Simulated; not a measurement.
Input

```yaml
crystal:
  lattice:
    - [0.0, 3.5001700089, 3.5001700089]
    - [3.5001700089, 0.0, 3.5001700089]
    - [3.5001700089, 3.5001700089, 0.0]
  atoms:
    - { symbol: Sb, position: [0.125, 0.125, 0.125] }
    - { symbol: Sb, position: [0.875, 0.875, 0.875] }
hamiltonian:
  xc: lda
  pseudopotentials:
    kind: paw
    paw:
      Sb: "pseudopotentials/Sb.paw"
basis:
  ecutwfc: 420
  fft_grid_basis: typed
kpoints:
  mp_grid: { grid: [9, 9, 9], shift: [0, 0, 0] }
magnetization:
  spin_polarized: false
scf:
  occupations: { method: fermi_dirac, width: 0.1 }
  lower_state_search: "off"
output:
  stress: true
  write_density: true
  write_potential: true
  elf: true
  volumetric_format: npy
```

and its output:

```
Warning: the record states the generating functional pbe (its physics header spells it `PBE`), which answers neither for hamiltonian.xc's functional nor for the lda family's — results may be inconsistent (PPs are generated against a specific XC)
Engine: dft, aarch64-unknown-linux-gnu
Pseudopotentials: kind: paw
Pseudopotential: Sb, paw, valence charge 15, recommended cutoff 420 eV (normal) 
Functional definition: SPW92
  exchange = slater_x
  correlation = pw_c
Crystal: 2 atoms, lattice volume = 85.762 Å³
Basis set: ecut = 420 eV, 1687 PW (Γ)
Bands: 19, of which v1, the nominal top of the filled ones, is band 15 counted from 1 (14 counted from 0)
Symmetry: 48 space group operations
Space group: Fd-3m (ITA 227), of the structure as read, at distance tolerance 4.4e-5 Å
k-points: 35 of 729
Non-local potential: Sb, projectors of the file, l = 0: 2, l = 1: 2, l = 2: 2, l = 3: 2
PAW form: soft (Blöchl's): semilocal exchange-correlation on the pseudo side does not see the compensation charge
PAW frozen core: Sb, regenerated for the run's functional, and the local potential with it (the file was generated under x = pbe(κ = 0.804, μ = 0.2195149727645171), c = pbe(β = 0.06672455060314922))
PAW one-centre angular grid: Sb, 590 points (default); XC on 64 Gauss nodes
Initial density: superposition of atomic densities (neutral atoms: chi_scale 0, normalization atom), corrected by the library's trained network
Initial wavefunctions: pseudopotential atomic-orbital guess
Functional: x = slater, c = lda
SCF iter   1: F=—  HF=-12670.779804 eV  |F-HF|=—  |Δ(HF+E_count)|=         —  Δρ=5.10e-3  dr2=8.93e-3  ethr=1.77e-3  ⟨swp⟩=6.1  Hψ=3467  notcnv=0
SCF iter   2: F=—  HF=-12670.774847 eV  |F-HF|=—  |Δ(HF+E_count)|=   4.96e-3  Δρ=1.22e-3  dr2=1.14e-3  ethr=2.98e-5  ⟨swp⟩=2.0  Hψ=1345  notcnv=0
SCF iter   3: F=—  HF=-12670.774138 eV  |F-HF|=—  |Δ(HF+E_count)|=   7.08e-4  Δρ=4.91e-4  dr2=1.05e-4  ethr=3.81e-6  ⟨swp⟩=2.0  Hψ=1197  notcnv=0
SCF iter   4: F=—  HF=-12670.774088 eV  |F-HF|=—  |Δ(HF+E_count)|=   5.05e-5  Δρ=8.54e-5  dr2=5.55e-6  ethr=3.50e-7  ⟨swp⟩=2.0  Hψ=1020  notcnv=0
SCF iter   5: F=—  HF=-12670.774088 eV  |F-HF|=—  |Δ(HF+E_count)|=   3.05e-7  Δρ=1.46e-5  dr2=2.33e-7  ethr=1.85e-8  ⟨swp⟩=2.7  Hψ=848  notcnv=0
SCF iter   6: F=-12670.774088 eV  HF=-12670.774088 eV  |F-HF|=8.29e-10  |Δ(HF+E_count)|=   8.29e-8  Δρ=1.45e-6  dr2=2.44e-9  ethr=3.33e-10  ⟨swp⟩=10.7  Hψ=4701  notcnv=0
SCF 1 converged in 6 iterations: F = -12670.774088 eV  dr2 = 2.44e-9
SCF converged after 6 iterations
Free energy (F): -12670.774088 eV
Harris-Foulkes:  -12670.774088 eV  (|F-HF|=8.29e-10)
Internal energy: -12670.725958 eV  (E = F + TS)
E sigma→0 (E₀):  -12670.750023 eV
Entropy (-TS):   -0.048130 eV (-24.065 meV/atom)
Fermi energy:    5.425972 eV
--- Per-component energies (eV) ---
  E_band       = -465.759739
  E_kinetic    = 414.078599
  E_local      = -3965.860003  (includes V_loc(G=0)·N_el)
  E_nonlocal   = 731.136470
  E_hartree    = 1767.255440
  E_xc         = -274.006544
  E_vxc        = -192.312748  (∫ρ·V_xc dr)
  E_paw        = -8851.312096  (= ΣΔE_a)
  E_vpaw       = -987.311852  (= ΣTr[D̂ρ^β])
  E_aug_tail   = -0.000004  (compensation charges beyond the density's cutoff)
  E_ewald      = -2493.135466
  E_core_change = 1.117647  (= ΣΔE_core)
  E_smearing   = -0.048130  (= −TS)
  E_closure    = 0.000000  (closes the sum)
  Σ components = -12670.774088   (vs F -12670.774088, Δ=0.00e0)
--- Stress (GPa, compression-positive) ---
       -2.503841      -0.000000      -0.000000
       -0.000000      -2.503841      -0.000000
       -0.000000      -0.000000      -2.503841
  P = ⅓ Tr σ = -2.5038 GPa (-25.038 kbar)
--- Band table (eV; the first three rows and the last of 35) ---
  k-point 0: bands = ["-23.5710", "-23.5710", "-23.5710", "-23.5464", "-23.5464", "-23.4668", "-23.4668", "-23.4571", "-23.4571", "-23.4571", "-5.9705", "-0.0859", "3.7652", "3.7652", "3.7652", "6.0141", "6.0141", "6.0141", "9.2742"]
  k-point 1: bands = ["-23.5729", "-23.5729", "-23.5697", "-23.5437", "-23.5437", "-23.4705", "-23.4705", "-23.4584", "-23.4539", "-23.4539", "-5.8875", "-0.4074", "3.6377", "3.6377", "3.7528", "6.1994", "6.1994", "6.2208", "9.6949"]
  k-point 2: bands = ["-23.5766", "-23.5766", "-23.5665", "-23.5381", "-23.5381", "-23.4764", "-23.4764", "-23.4617", "-23.4496", "-23.4496", "-5.6491", "-1.1459", "3.3793", "3.3793", "3.5980", "6.5800", "6.5800", "6.9518", "10.4870"]
  k-point 34: bands = ["-23.5904", "-23.5886", "-23.5322", "-23.5169", "-23.5132", "-23.5029", "-23.5013", "-23.4902", "-23.4368", "-23.4351", "-4.1558", "-3.5114", "1.7804", "2.0796", "5.8451", "6.3615", "7.9220", "8.3290", "10.9753"]
```

Launched by

```sh
dft run input.yaml --threads 2 --pin off --max-ram 5120MiB --backend cpu --events-out ev --progress --plain --runs-dir out
```

On 2 threads of Arm Neoverse V2 (shared host) this took about 1.8 s of wall time and 3.5 s of CPU time.
